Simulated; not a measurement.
The cell is Ga2SbAs, ordered on the wurtzite lattice (Pmn2_1) with 8 atoms a cell; cell and atoms were relaxed with r2SCAN. The symmetry is Pmn2_1 (No. 31, orthorhombic); conventional cell a = 4.164 Å, b = 7.207 Å, c = 6.846 Å, 25.68 Å³ an atom. Around As lie 4 Ga at 2.45–2.51 Å; around Sb lie 4 Ga at 2.61–2.65 Å; around Ga lie 3 As at 2.50–2.51 Å and 1 Sb at 2.65 Å; around Ga lie 1 As at 2.45 Å and 3 Sb at 2.61–2.63 Å.

```yaml
crystal:
  lattice:
    - [4.16417, 0.00000, 0.00000]
    - [0.00000, 7.20683, 0.00000]
    - [0.00000, 0.00000, 6.84576]
  atoms:
    - { symbol: As, position: [0.00000, 0.92531, 0.99616] }
    - { symbol: Sb, position: [0.50000, 0.41331, 0.00435] }
    - { symbol: As, position: [0.50000, 0.07469, 0.49616] }
    - { symbol: Sb, position: [0.00000, 0.58669, 0.50435] }
    - { symbol: Ga, position: [0.00000, 0.92804, 0.36169] }
    - { symbol: Ga, position: [0.50000, 0.39900, 0.38781] }
    - { symbol: Ga, position: [0.50000, 0.07196, 0.86169] }
    - { symbol: Ga, position: [0.00000, 0.60100, 0.88781] }
```

3 runs of the program on this cell differ in the functional (and in the settings that go with it). Levels are in eV from each run's valence top; v1 is the last filled band, c1 the first empty one.

Run A, mean stress 0.0 GPa (compression positive):
```
point     v5     v3     v1    c1    c2    c3
    Γ  -1.60  -0.49   0.00  0.14  0.34  1.10
    X  -4.09  -2.67  -2.42  2.36  2.36  3.43
    S  -3.07  -2.69  -1.52  0.97  0.97  2.02
    Y  -2.07  -1.49  -0.42  1.12  1.33  1.62
```

Run B, mean stress +2.3 GPa (compression positive):
```
point     v5     v3     v1    c1    c2    c3
    Γ  -1.51  -0.47  -0.23  0.01  0.07  0.87
    X  -3.94  -2.55  -2.32  2.17  2.17  3.12
    S  -2.92  -2.59  -1.43  0.76  0.76  1.71
    Y  -1.97  -1.39  -0.40  0.92  1.06  1.38
```

Run C, mean stress +0.2 GPa (compression positive):
```
point     v5     v3     v1    c1    c2    c3
    Γ  -1.65  -0.48   0.00  0.52  0.68  1.42
    X  -4.29  -2.78  -2.50  2.71  2.71  3.95
    S  -3.20  -2.78  -1.56  1.29  1.29  2.42
    Y  -2.16  -1.55  -0.44  1.50  1.74  1.96
```

Q: Match the runs to PBE, r2SCAN, HSE06.

A: A is r2SCAN, B is PBE, C is HSE06. In order of the gap: PBE 0.01, r2SCAN 0.14, HSE06 0.52 eV.

Note: simulated data, non-magnetic, for a generated structure that need not be the stable one.

Spin-orbit coupling is left out, which matters wherever the heavy atoms make up the band edges.

The program warns that its thresholds are loose for a hybrid's stress.

Gaps or overlaps of about a tenth of an eV are at the limit of these meshes: between the points read a gap can be smaller or closed.

The meshes of the hybrids are coarse, so their gaps aren't converged to the digits shown.

Wall-clock times with 8 atoms in the input: r2SCAN single point, 42 s on 2 threads; PBE band structure, 59 s on 2 threads; HSE06 single point, 97 s on one NVIDIA H100 GPU, with 2 threads; PBE relaxation, 1.9 min on 2 threads; r2SCAN relaxation, 2.9 min on 2 threads. They ran on 2 threads of AMD EPYC 7R13 (Zen 3), plus one NVIDIA H100 GPU for one of the runs. Launch command of the longest: `dft run input.yaml --threads 2 --pin off --max-ram 29491MiB --backend cpu --events-out ev --progress --plain --runs-dir out`. This isn't a like-for-like benchmark. The hosts were shared, so the times are rough. The program was a development build.
